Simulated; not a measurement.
**CrSi6Mo2: rattling a relaxed structure**

It was reached by relaxing an invented guess, and it needn't be the stable form of this composition.

All numbers below come from an electronic-structure code, DFT PBE, scalar-relativistic, plane waves, PAW. Settings: cutoff 420 eV, Γ-centred mesh 10×10×6 on the computed 9-atom cell, Gaussian smearing of 0.01 eV; no spin polarisation.

The cell below (9 atoms, space group C222 (No. 21)) is relaxed within its symmetry.

```yaml
crystal:
  lattice:
    - [2.26927, -3.96588, 0.00000]
    - [2.26927, 3.96588, 0.00000]
    - [0.00000, 0.00000, 6.52428]
  atoms:
    - { symbol: Cr, position: [0.50000, 0.50000, 0.00000] }
    - { symbol: Si, position: [0.16220, 0.83780, 0.00000] }
    - { symbol: Si, position: [0.33104, 0.16939, 0.67225] }
    - { symbol: Si, position: [0.83061, 0.66896, 0.32775] }
    - { symbol: Si, position: [0.83780, 0.16220, 0.00000] }
    - { symbol: Si, position: [0.66896, 0.83061, 0.67225] }
    - { symbol: Si, position: [0.16939, 0.33104, 0.32775] }
    - { symbol: Mo, position: [0.50000, 0.00000, 0.33173] }
    - { symbol: Mo, position: [0.00000, 0.50000, 0.66827] }
```

For the test it was strained at random (σ = 1.5 % a component), the atoms were moved at random (σ = 0.15 Å), and all was relaxed again on a coarse 6×6×4 mesh (in the run’s order of axes) with 0.20 eV smearing, with no symmetry imposed.

Trial moments died out on the coarse mesh, so the last step has no spin; another magnetic start might hold.

Task: What happens?

Result: It returns, within 1 meV/atom of the unmoved cell on that mesh and with the same symmetry when read at 0.1 Å. So it is stable against the distortions that fit this cell and that this random move excites. Modes that don't fit the cell aren't tested.

Wall time of the runs with 9 atoms in the input, where recorded: PBE single point (2 runs), 5.2 to 32 s each; PBE cell relaxation (2 runs), 73 to 74 s each. They ran on 4 threads of Arm Neoverse V1. Launch command: `dft run input.yaml --threads 4 --pin off --max-ram 8192MiB --backend cpu --events-out ev --progress --plain --runs-dir out`. This isn't a like-for-like benchmark. The hosts were shared, so the times are rough. The program was a development build.
